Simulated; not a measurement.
# Si(111) with SiHF2 on 25 % of the top atoms and H on the rest: bands and core levels

Aim: core-level components, unfolded bands and work function of Si(111) with SiHF2 on 25 % of the top atoms and H on the rest.

Program: an electronic-structure code. Level of theory: DFT, PBE, plane-wave PAW, default files, scalar-relativistic. Results are calculated unless marked as measured.

## Step 1: Starting point

The cell holds 35 atoms: 2 F, 8 H and 25 Si. Its edges and angles: a = 7.679 Å, b = 7.679 Å, c = 25.218 Å, α = 90.0°, β = 90.0°, γ = 60.0°. It derives from Si. How the cell was made: terminated face; group: SiHF2; share of top atoms: 0.25; rest: H; oxygen in back bonds: 0; lower face: H. Regions: ad, 7 atoms (1 Si, 2 F and 4 H); L1, 4 atoms (4 Si); L2, 4 atoms (4 Si); L3, 4 atoms (4 Si); mid, 4 atoms (4 Si); rest, 12 atoms (8 Si and 4 H). Vacuum lies along c.

## Step 2: Relaxing the atoms

Levels and vacuum steps follow bond lengths, so the atoms are relaxed first. 12 atoms are held to stand for the bulk. A dipole correction cancels the field between unlike faces.

The input, input.yaml:

```yaml
crystal:
  lattice:
    - [7.6791796437, 0.0, 0.0]
    - [3.8395898218, 6.6503646517, 0.0]
    - [0.0, 0.0, 25.2181769138]
  atoms:
    - { symbol: F, position: [4.4819e-05, 0.196456907, 0.722422441] }
    - { symbol: F, position: [0.803498829, 4.3708e-05, 0.722422441] }
    - { symbol: H, position: [0.18295153, 0.817008802, 0.720965555] }
    - { symbol: Si, position: [0.0, 0.0, 0.701231377] }
    - { symbol: H, position: [0.5, 0.0, 0.669508227] }
    - { symbol: H, position: [0.0, 0.5, 0.669508227] }
    - { symbol: H, position: [0.5, 0.5, 0.669508227] }
    - { symbol: Si, position: [0.0, 0.0, 0.615182333] }
    - { symbol: Si, position: [0.5, 0.0, 0.615182333] }
    - { symbol: Si, position: [0.0, 0.5, 0.615182333] }
    - { symbol: Si, position: [0.5, 0.5, 0.615182333] }
    - { symbol: Si, position: [0.833333333, 0.333333333, 0.584103441] }
    - { symbol: Si, position: [0.333333333, 0.333333333, 0.584103441] }
    - { symbol: Si, position: [0.833333333, 0.833333333, 0.584103441] }
    - { symbol: Si, position: [0.333333333, 0.833333333, 0.584103441] }
    - { symbol: Si, position: [0.833333333, 0.333333333, 0.490866766] }
    - { symbol: Si, position: [0.333333333, 0.333333333, 0.490866766] }
    - { symbol: Si, position: [0.833333333, 0.833333333, 0.490866766] }
    - { symbol: Si, position: [0.333333333, 0.833333333, 0.490866766] }
    - { symbol: Si, position: [0.166666667, 0.166666667, 0.459787874] }
    - { symbol: Si, position: [0.666666667, 0.166666667, 0.459787874] }
    - { symbol: Si, position: [0.166666667, 0.666666667, 0.459787874] }
    - { symbol: Si, position: [0.666666667, 0.666666667, 0.459787874] }
    - { symbol: Si, position: [0.166666667, 0.166666667, 0.366551199] }
    - { symbol: Si, position: [0.666666667, 0.166666667, 0.366551199] }
    - { symbol: Si, position: [0.166666667, 0.666666667, 0.366551199] }
    - { symbol: Si, position: [0.666666667, 0.666666667, 0.366551199] }
    - { symbol: Si, position: [0.0, 0.0, 0.335472307] }
    - { symbol: Si, position: [0.5, 0.0, 0.335472307] }
    - { symbol: Si, position: [0.0, 0.5, 0.335472307] }
    - { symbol: Si, position: [0.5, 0.5, 0.335472307] }
    - { symbol: H, position: [0.0, 0.0, 0.277577559] }
    - { symbol: H, position: [0.5, 0.0, 0.277577559] }
    - { symbol: H, position: [0.0, 0.5, 0.277577559] }
    - { symbol: H, position: [0.5, 0.5, 0.277577559] }
kpoints:
  mp_grid: { grid: [3, 3, 1] }
scf:
  occupations: { method: fermi_dirac, width: 0.02 }
  n_extra_bands: 25
hamiltonian:
  xc: pbe
  pseudopotentials: { kind: paw }
output:
  forces: true
  write_potential: true
  volumetric_format: []
efield:
  axis: 3
  dipole_correction: true
relax:
  f_tol: 0.03
  max_steps: 70
  constraints: [{ sites: [23, 24, 25, 26, 27, 28, 29, 30, 31, 32, 33, 34] }]
```

Run with:

```bash
dft run input.yaml --threads 4 --pin off --max-ram 11264MiB --backend cpu --events-out ev --progress --plain --runs-dir out
```

Numbers of over 12 decimals in the logs are rounded to 6 here.

Log:

```text
scf.n_extra_bands = 25 over 61 filled bands (N_el = 122.0): the run solves 86 bands
Engine: dft, aarch64-unknown-linux-gnu
Pseudopotentials: kind: paw
Pseudopotential: F, paw, valence charge 7, recommended cutoff 420 eV (normal), F.paw
Pseudopotential: H, paw, valence charge 1, recommended cutoff 420 eV (normal), H.paw
Pseudopotential: Si, paw, valence charge 4, recommended cutoff 420 eV (normal), Si.paw
Functional definition: PBE
  parameter kappa = 0.804
  parameter beta = 0.066725
  exchange = pbe_x(kappa = kappa, mu = beta*pi^2/3)
  correlation = pbe_c(beta = beta)
Crystal: 35 atoms, lattice volume = 1287.876 Å³
Basis set: ecut = 420 eV, 25063 PW (Γ), exchange–correlation on 108×108×360 points (8 copies of the dense FFT grid, shifted against one another)
Bands: 86, of which v1, the nominal top of the filled ones, is band 61 counted from 1 (60 counted from 0)
Symmetry: 1 space group operations
Space group: P1 (ITA 1), of the structure as read, at distance tolerance 1.1e-4 Å
k-points: 5 of 9 (time reversal used)
Non-local potential: F, projectors of the file, l = 0: 2, l = 1: 2, l = 2: 1
Non-local potential: H, projectors of the file, l = 0: 2, l = 1: 1
Non-local potential: Si, projectors of the file, l = 0: 2, l = 1: 2, l = 2: 2
PAW form: soft (Blöchl's): semilocal exchange-correlation on the pseudo side does not see the compensation charge
PAW one-centre angular grid: F, 110 points (default); XC on 64 Gauss nodes
PAW one-centre angular grid: H, 110 points (default); XC on 64 Gauss nodes
PAW one-centre angular grid: Si, 110 points (default); XC on 64 Gauss nodes
Initial density: superposition of atomic densities (neutral atoms: chi_scale 0, normalization atom), corrected by the library's trained network
Initial wavefunctions: pseudopotential atomic-orbital guess
Functional: x = pbe(κ = 0.804, μ = 0.219515), c = pbe(β = 0.066725)
SCF iter   1: F=—  HF=-17639.353431 eV  |F-HF|=—  |Δ(HF+E_count)|=         —  Δρ=2.14e-3  dr2=5.24e-1  ethr=1.77e-3  p=-0.140 e·Å  D=-1.97e-2 V/Å  ΔV_dip=0.50 eV  dr2_dipole=4.37e-3  V_vac-E_F(+/−)=4.26/3.76 eV  ⟨swp⟩=8.2  Hψ=2372  notcnv=0  defer=26
efield: sawtooth ramp at fractional position 0.9500 (placed from the atoms, in the widest stretch of the axis that holds none; the zero of the levels goes with the place), width 0.1000; the density the first Hamiltonian is built on has a dipole p = -0.140 e·Å; the dipole correction subtracts the counter field D = -1.97e-2 V/Å, which shifts the + side's vacuum level by +0.50 eV against the − side's; the planar-averaged density in the ramp window peaks in size at 2.0e-5 e/Å³
preconditioner: auto → Resta (q_TF=auto, 1.842 Å⁻¹)  ε∞=2.9  [insulator: Δε(μ)=1.133 eV  Ē_g=8.206 eV  σ=0.020 eV  W_gap=1.00  n_scr=134 (ndim 8)  ℏωp=11.2 eV  f_vac=0.505  D(μ)=0.00/eV (n_scr^D=0)  ε∞_Penn≈2.9  vacuum switching on, ρ_ref=4.9e-3 e/Å³]
SCF iter   2: F=—  HF=-17639.278460 eV  |F-HF|=—  |Δ(HF+E_count)|=   7.50e-2  Δρ=8.96e-4  dr2=3.42e-2  ethr=4.29e-4  p=-0.095 e·Å  D=-1.34e-2 V/Å  ΔV_dip=0.34 eV  dr2_dipole=2.08e-3  V_vac-E_F(+/−)=4.53/4.19 eV  ⟨swp⟩=3.6  Hψ=608  notcnv=0  defer=96
SCF iter   3: F=—  HF=-17639.275605 eV  |F-HF|=—  |Δ(HF+E_count)|=   2.85e-3  Δρ=4.11e-4  dr2=3.52e-3  ethr=2.81e-5  p=-0.119 e·Å  D=-1.68e-2 V/Å  ΔV_dip=0.42 eV  dr2_dipole=3.06e-4  V_vac-E_F(+/−)=4.53/4.11 eV  ⟨swp⟩=3.0  Hψ=516  notcnv=0  defer=96
SCF iter   4: F=—  HF=-17639.276818 eV  |F-HF|=—  |Δ(HF+E_count)|=   1.21e-3  Δρ=1.90e-4  dr2=1.86e-3  ethr=2.89e-6  p=-0.103 e·Å  D=-1.45e-2 V/Å  ΔV_dip=0.36 eV  dr2_dipole=5.45e-4  V_vac-E_F(+/−)=4.52/4.16 eV  ⟨swp⟩=2.0  Hψ=706  notcnv=0  defer=96
SCF iter   5: F=—  HF=-17639.276981 eV  |F-HF|=—  |Δ(HF+E_count)|=   1.63e-4  Δρ=4.94e-5  dr2=6.14e-5  ethr=1.52e-6  p=-0.112 e·Å  D=-1.58e-2 V/Å  ΔV_dip=0.40 eV  dr2_dipole=7.12e-6  V_vac-E_F(+/−)=4.56/4.16 eV  ⟨swp⟩=2.0  Hψ=450  notcnv=0  defer=96
SCF iter   6: F=-17639.277008 eV  HF=-17639.277006 eV  |F-HF|=2.91e-6  |Δ(HF+E_count)|=   2.44e-5  Δρ=2.14e-5  dr2=6.93e-6  ethr=1.84e-8  p=-0.111 e·Å  D=-1.56e-2 V/Å  ΔV_dip=0.39 eV  dr2_dipole=1.13e-7  V_vac-E_F(+/−)=4.56/4.17 eV  ⟨swp⟩=12.0  Hψ=4120  notcnv=0
SCF 1 converged in 6 iterations: F = -17639.277008 eV  dr2 = 6.93e-6
  greatest PAW one-centre occupation: 0.933 electrons in one spin orbital (limit 2), on the F atom at site 0 (counted from 0), in its partial waves of l = 0
relax step   1: F+E_penalty+E_count = -17639.27700842 eV  Δ(F+E_penalty+E_count) = +0.000e0 eV  max|allowed force component| = 2.880e0 eV/Å  Δτ_max = 0.0000 Å  (6 SCF iters, dr2 threshold 2.25e-5 eV, accepted)
Initial density: handed on by an earlier stage of this run
Initial wavefunctions: those handed on with the density
iter 1 solved again at ethr=2.59e-4 eV; its pass at ethr=3.10e-3 eV (dr2=3.16e-1 eV) is discarded
SCF iter   1: F=—  HF=-17640.015008 eV  |F-HF|=—  |Δ(HF+E_count)|=         —  Δρ=6.05e-3  dr2=3.24e-1  ethr=2.59e-4  p=-0.111 e·Å  D=-1.56e-2 V/Å  ΔV_dip=0.39 eV  dr2_dipole=6.51e-4  V_vac-E_F(+/−)=4.55/4.15 eV  ⟨swp⟩=1.6  Hψ=1742  notcnv=0  defer=86
efield: sawtooth ramp at fractional position 0.9500 (handed on by an earlier solve), width 0.1000; the density the first Hamiltonian is built on has a dipole p = -0.111 e·Å; the dipole correction subtracts the counter field D = -1.56e-2 V/Å, which shifts the + side's vacuum level by +0.39 eV against the − side's; the planar-averaged density in the ramp window peaks in size at 2.1e-6 e/Å³
preconditioner: auto → Resta (q_TF=auto, 1.842 Å⁻¹)  ε∞=2.9  [insulator: Δε(μ)=1.103 eV  Ē_g=8.151 eV  σ=0.020 eV  W_gap=1.00  n_scr=134 (ndim 8)  ℏωp=11.2 eV  f_vac=0.498  D(μ)=0.00/eV (n_scr^D=0)  ε∞_Penn≈2.9  vacuum switching on, ρ_ref=4.8e-3 e/Å³]
SCF iter   2: F=—  HF=-17639.945923 eV  |F-HF|=—  |Δ(HF+E_count)|=   6.91e-2  Δρ=2.88e-3  dr2=5.88e-2  ethr=2.59e-4  p=-0.143 e·Å  D=-2.02e-2 V/Å  ΔV_dip=0.51 eV  dr2_dipole=2.49e-3  V_vac-E_F(+/−)=4.67/4.16 eV  ⟨swp⟩=2.2  Hψ=625  notcnv=0  defer=86
SCF iter   3: F=—  HF=-17639.939915 eV  |F-HF|=—  |Δ(HF+E_count)|=   6.01e-3  Δρ=8.65e-4  dr2=1.84e-2  ethr=4.82e-5  p=-0.214 e·Å  D=-3.00e-2 V/Å  ΔV_dip=0.76 eV  dr2_dipole=5.74e-3  V_vac-E_F(+/−)=4.88/4.12 eV  ⟨swp⟩=2.8  Hψ=860  notcnv=0  defer=86
SCF iter   4: F=—  HF=-17639.936913 eV  |F-HF|=—  |Δ(HF+E_count)|=   3.00e-3  Δρ=2.32e-4  dr2=1.21e-3  ethr=1.51e-5  p=-0.178 e·Å  D=-2.50e-2 V/Å  ΔV_dip=0.63 eV  dr2_dipole=2.93e-4  V_vac-E_F(+/−)=4.80/4.17 eV  ⟨swp⟩=2.8  Hψ=695  notcnv=0  defer=86
[...]
SCF iter   5: F=—  HF=-17640.081724 eV  |F-HF|=—  |Δ(HF+E_count)|=   4.43e-7  Δρ=9.08e-6  dr2=1.01e-6  ethr=4.33e-9  p=-0.175 e·Å  D=-2.46e-2 V/Å  ΔV_dip=0.62 eV  dr2_dipole=3.03e-8  V_vac-E_F(+/−)=4.75/4.13 eV  ⟨swp⟩=2.0  Hψ=430  notcnv=0  defer=95
SCF iter   6: F=-17640.081724 eV  HF=-17640.081724 eV  |F-HF|=3.50e-8  |Δ(HF+E_count)|=   1.65e-7  Δρ=1.89e-6  dr2=8.34e-8  ethr=8.20e-11  p=-0.175 e·Å  D=-2.46e-2 V/Å  ΔV_dip=0.62 eV  dr2_dipole=4.48e-9  V_vac-E_F(+/−)=4.75/4.13 eV  ⟨swp⟩=8.8  Hψ=3305  notcnv=0
SCF 13 converged in 6 iterations: F = -17640.081724 eV  dr2 = 8.34e-8
relax step  13: F+E_penalty+E_count = -17640.08172412 eV  Δ(F+E_penalty+E_count) = -1.534e-4 eV  max|allowed force component| = 2.645e-2 eV/Å  Δτ_max = 0.0202 Å  (6 SCF iters, accepted)
NSCF: frozen V_eff on 5 k-points
the band table was solved once a step of the walk had ended and its energy, with any forces and stress, was formed, with the checks that follow a solve (2903 applications of the Hamiltonian). They found nothing against the state; the energy, forces and stress were not computed again (output.eigenvalues in the input reference)
WARN: The output density's exchange-correlation potential varies sharply where the density is thin. Do not read a vacuum level from v_tot or v_xc, or from such a field of the output density. On a cell that repeats whose density bears no net charge and no dipole along the vacuum's axis use v_es (v_loc + v_h of the components); under efield.dipole_correction with no amplitude use v_es + v_field, which holds any externa [...]
SCF converged after 6 iterations
Free energy (F): -17640.081724 eV
Harris-Foulkes:  -17640.081724 eV  (|F-HF|=3.50e-8)
Internal energy: -17640.081724 eV  (E = F + TS)
E sigma→0 (E₀):  -17640.081724 eV
Fermi energy:    0.126449 eV
Dipole field:    D = -0.024571 V/Å  (p = -0.174879 e·Å, saw-weighted, corrected)
Work function:   Φ+ = 4.7494 eV   Φ− = 4.1297 eV
Levels:          The Fermi level and band energies are counted from a zero that moves with the ramp; work functions are not
--- Per-component energies (eV) ---
  E_band       = -747.791658
  E_kinetic    = 1532.148393
  E_local      = -32716.269920  (includes V_loc(G=0)·N_el)
  E_nonlocal   = 807.825626
  E_hartree    = 15644.998610
  E_xc         = -1608.431327
  E_vxc        = -1461.770465  (∫ρ·V_xc dr)
  E_paw        = -13226.389445  (= ΣΔE_a)
  E_vpaw       = -200.747362  (= ΣTr[D̂ρ^β])
  E_aug_tail   = -0.005687  (compensation charges beyond the density's cutoff)
  E_efield     = 0.002148  (sawtooth field / dipole correction)
  E_vefield    = 1.029464  (∫n·V_field dr)
  E_ewald      = 11926.039877
  E_smearing   = -0.000000  (= −TS)
  E_closure    = 0.000000  (closes the sum)
  Σ components = -17640.081724   (vs F -17640.081724, Δ=0.00e0)
--- Forces (eV/Å), atoms counted from 1 ---
  atom   1  F     -0.02644957    -0.01504699    -0.00471105
  atom   2  F      0.01288500    -0.00383744    -0.00017954
  atom   3  H     -0.00319824     0.01946603    -0.00916916
  atom   4  Si     0.01824019     0.00595274     0.01661139
  atom   5  H     -0.00865059    -0.00162826    -0.00434068
  atom   6  H      0.00166301    -0.00736741    -0.00652054
  atom   7  H      0.00782040    -0.00502496    -0.00994982
  atom   8  Si    -0.00015225    -0.00529179    -0.00309941
  atom   9  Si     0.00700042     0.00041117     0.00345787
  atom  10  Si    -0.00218385     0.00566587     0.00617072
  atom  11  Si    -0.00893150     0.00572128     0.01106843
  atom  12  Si     0.00246375     0.00085771     0.00633770
  atom  13  Si     0.00075043     0.00057017     0.00019653
  atom  14  Si    -0.00191284    -0.00091503    -0.00665279
  atom  15  Si     0.00041666    -0.00179601    -0.00026576
  atom  16  Si    -0.00366814    -0.00084172    -0.00004751
  atom  17  Si    -0.00123142    -0.00001706    -0.00016189
  atom  18  Si     0.00128940     0.00107941    -0.00061806
  atom  19  Si    -0.00053745     0.00248678     0.00066400
  atom  20  Si     0.00140853    -0.00051494    -0.00023531
  atom  21  Si     0.00027316    -0.00012714    -0.00059836
  atom  22  Si     0.00022604     0.00026360     0.00095636
  atom  23  Si     0.00037964     0.00060762     0.00117634
  atom  24  Si    -0.00215493     0.00477570    -0.07223364
  atom  25  Si     0.00301276     0.00598221    -0.07139757
  atom  26  Si     0.00102296    -0.00461332    -0.07949919
  atom  27  Si     0.00035461    -0.00687572    -0.06849795
  atom  28  Si    -0.00013457    -0.00015209     0.85202840
  atom  29  Si    -0.00018743     0.00248746     0.85494891
  atom  30  Si     0.00240439    -0.00086436     0.84749563
  atom  31  Si    -0.00281280    -0.00125632     0.84697148
  atom  32  H      0.00008597    -0.00027118    -0.77709496
  atom  33  H      0.00020348    -0.00073217    -0.77708422
  atom  34  H     -0.00038875     0.00031605    -0.77787495
  atom  35  H      0.00076710     0.00054999    -0.77795113
  max |Σ_I F_I| component: 9.97e-5 eV/Å
--- Band table (eV; the first three rows and the last of 5) ---
  k-point 0: bands = [... 57 lower, -0.8835, -0.8826, -0.4370, -0.4366, 0.6948, 0.6972, 0.7022, 1.1717, ... 21 higher]
  k-point 1: bands = [... 57 lower, -1.5692, -1.4770, -1.3830, -0.8372, 0.8352, 1.4551, 1.4857, 1.5537, ... 21 higher]
  k-point 2: bands = [... 57 lower, -1.5624, -1.4766, -1.3818, -0.8366, 0.8374, 1.4502, 1.4940, 1.5389, ... 21 higher]
  k-point 4: bands = [... 57 lower, -2.3524, -1.6080, -1.5899, -1.4764, 1.9570, 1.9814, 2.0090, 2.1899, ... 21 higher]
--- Relaxed structure (13 steps of the walk, 12 accepted, 0 SCFs on fresh bases) ---
  F+E_penalty+E_count = -17640.08172412 eV   max|allowed force component| = 2.645e-2 eV/Å
  atoms:
    - { symbol: F, position: [0.108516, 0.116490, 0.731572] }
    - { symbol: F, position: [0.776630, 0.106882, 0.731918] }
    - { symbol: H, position: [0.110023, 0.790723, 0.735264] }
    - { symbol: Si, position: [0.00404159, -0.00679072, 0.709964] }
    - { symbol: H, position: [0.501602, -0.00157849, 0.675924] }
    - { symbol: H, position: [-0.00114701, 0.502817, 0.675939] }
    - { symbol: H, position: [0.498083, 0.502003, 0.675935] }
    - { symbol: Si, position: [0.000298763, -0.000550149, 0.616499] }
    - { symbol: Si, position: [0.500135, -0.000189415, 0.616392] }
    - { symbol: Si, position: [0.000369609, 0.500188, 0.616351] }
    - { symbol: Si, position: [0.499772, 0.500012, 0.616331] }
    - { symbol: Si, position: [0.833265, 0.333755, 0.585811] }
    - { symbol: Si, position: [0.333572, 0.332988, 0.585708] }
    - { symbol: Si, position: [0.833034, 0.833049, 0.585368] }
    - { symbol: Si, position: [0.334029, 0.832996, 0.585388] }
    - { symbol: Si, position: [0.833567, 0.333118, 0.492016] }
    - { symbol: Si, position: [0.333420, 0.333260, 0.492007] }
    - { symbol: Si, position: [0.833482, 0.833439, 0.491750] }
    - { symbol: Si, position: [0.333263, 0.833343, 0.491755] }
    - { symbol: Si, position: [0.166751, 0.166749, 0.460182] }
    - { symbol: Si, position: [0.666607, 0.166829, 0.460185] }
    - { symbol: Si, position: [0.166832, 0.666405, 0.460142] }
    - { symbol: Si, position: [0.666820, 0.666524, 0.460221] }
    - { symbol: Si, position: [0.166666667, 0.166666667, 0.366551] }
    - { symbol: Si, position: [0.666667, 0.166666667, 0.366551] }
    - { symbol: Si, position: [0.166667, 0.666666667, 0.366551] }
    - { symbol: Si, position: [0.666667, 0.666666667, 0.366551] }
    - { symbol: Si, position: [0.0, 0.0, 0.335472307] }
    - { symbol: Si, position: [0.500000, 0.0, 0.335472307] }
    - { symbol: Si, position: [-2.7755575615628914e-17, 0.5, 0.335472307] }
    - { symbol: Si, position: [0.500000, 0.5, 0.335472307] }
    - { symbol: H, position: [0.0, 0.0, 0.277578] }
    - { symbol: H, position: [0.500000, 0.0, 0.277578] }
    - { symbol: H, position: [-2.7755575615628914e-17, 0.5, 0.277578] }
    - { symbol: H, position: [0.500000, 0.5, 0.277578] }
```

It took 3 min on 4 threads of Arm Neoverse V2, shared host; peak memory 2.4 GiB; 11 min of CPU time.

Relaxation path:

| step | energy less that of the first step (eV) | largest force component (eV/Å) |
| --- | --- | --- |
| 1 | 0.0000 | 2.8795 |
| 2 | -0.6599 | 1.0823 |
| 3 | -0.7516 | 0.6141 |
| 4 | -0.7844 | 0.1248 |
| 5 | -0.7943 | 0.0403 |
| 6 | -0.7984 | 0.0185 |
| 7 | -0.7971 | 0.3400 |
| 8 | -0.8004 | 0.0757 |
| 9 | -0.8013 | 0.1636 |
| 10 | -0.8027 | 0.0972 |
| 11 | -0.8035 | 0.0554 |
| 12 | -0.8046 | 0.0497 |
| 13 | -0.8047 | 0.0265 |

Relaxation step 7 was tried and not accepted.

The atoms that moved most (Å):

| atom | dx | dy | dz | length |
| --- | --- | --- | --- | --- |
| F1 | 0.526 | -0.532 | 0.231 | 0.783 |
| F2 | 0.204 | 0.711 | 0.239 | 0.777 |
| H3 | -0.661 | -0.175 | 0.361 | 0.773 |
| Si4 | 0.005 | -0.045 | 0.220 | 0.225 |
| H6 | 0.002 | 0.019 | 0.162 | 0.163 |
| H7 | -0.007 | 0.013 | 0.162 | 0.163 |
| H5 | 0.006 | -0.010 | 0.162 | 0.162 |
| Si12 | 0.001 | 0.003 | 0.043 | 0.043 |

The relaxed structure:

```cif
data_structure
_symmetry_space_group_name_H-M 'P 1'
_symmetry_Int_Tables_number 1
_cell_length_a 7.6792
_cell_length_b 7.6792
_cell_length_c 25.2182
_cell_angle_alpha 90.000
_cell_angle_beta 90.000
_cell_angle_gamma 60.000
_cell_volume 1287.88
loop_
_atom_site_label
_atom_site_type_symbol
_atom_site_fract_x
_atom_site_fract_y
_atom_site_fract_z
_atom_site_occupancy
F1 F 0.10852 0.11649 0.73157 1
F2 F 0.77663 0.10688 0.73192 1
H3 H 0.11002 0.79072 0.73526 1
Si4 Si 0.00404 0.99321 0.70996 1
H5 H 0.50160 0.99842 0.67592 1
H6 H 0.99885 0.50282 0.67594 1
H7 H 0.49808 0.50200 0.67593 1
Si8 Si 0.00030 0.99945 0.61650 1
Si9 Si 0.50014 0.99981 0.61639 1
Si10 Si 0.00037 0.50019 0.61635 1
Si11 Si 0.49977 0.50001 0.61633 1
Si12 Si 0.83326 0.33375 0.58581 1
Si13 Si 0.33357 0.33299 0.58571 1
Si14 Si 0.83303 0.83305 0.58537 1
Si15 Si 0.33403 0.83300 0.58539 1
Si16 Si 0.83357 0.33312 0.49202 1
Si17 Si 0.33342 0.33326 0.49201 1
Si18 Si 0.83348 0.83344 0.49175 1
Si19 Si 0.33326 0.83334 0.49175 1
Si20 Si 0.16675 0.16675 0.46018 1
Si21 Si 0.66661 0.16683 0.46019 1
Si22 Si 0.16683 0.66641 0.46014 1
Si23 Si 0.66682 0.66652 0.46022 1
Si24 Si 0.16667 0.16667 0.36655 1
Si25 Si 0.66667 0.16667 0.36655 1
Si26 Si 0.16667 0.66667 0.36655 1
Si27 Si 0.66667 0.66667 0.36655 1
Si28 Si 0.00000 0.00000 0.33547 1
Si29 Si 0.50000 0.00000 0.33547 1
Si30 Si 0.00000 0.50000 0.33547 1
Si31 Si 0.50000 0.50000 0.33547 1
H32 H 0.00000 0.00000 0.27758 1
H33 H 0.50000 0.00000 0.27758 1
H34 H 0.00000 0.50000 0.27758 1
H35 H 0.50000 0.50000 0.27758 1
```

Numbers from this step:

| Property | Result |
| --- | --- |
| free energy | -17640.0817 eV |
| Fermi energy | 0.1264 eV |
| symmetry operations | 1 |
| gap on the k-mesh | 1.131 eV |
| ionisation potential, upper face | 5.313 eV |
| upper vacuum level less the lowest empty level (Kohn–Sham affinity) | 4.181 eV |
| ionisation potential, lower face | 4.692 eV |

The relaxation ends 23 meV an atom lower, with a largest force component of 0.026 eV/Å on the free atoms.

[end of part 1 of 4]

[Logs are printed without paths, hosts, clocks, repeated set-up lines and the standing remarks that a program may print on its own settings, such as how far it seeks lower states.]

[Hosts, paths, dates, database ids (printed as entryN), source tags and the programs' standing remarks are cut or masked in the printed files.]

[Maps of the electrostatic potential energy from the program leave out the sawtooth potential of an applied field or a dipole correction, so their vacuum need not be flat; work functions include it.]
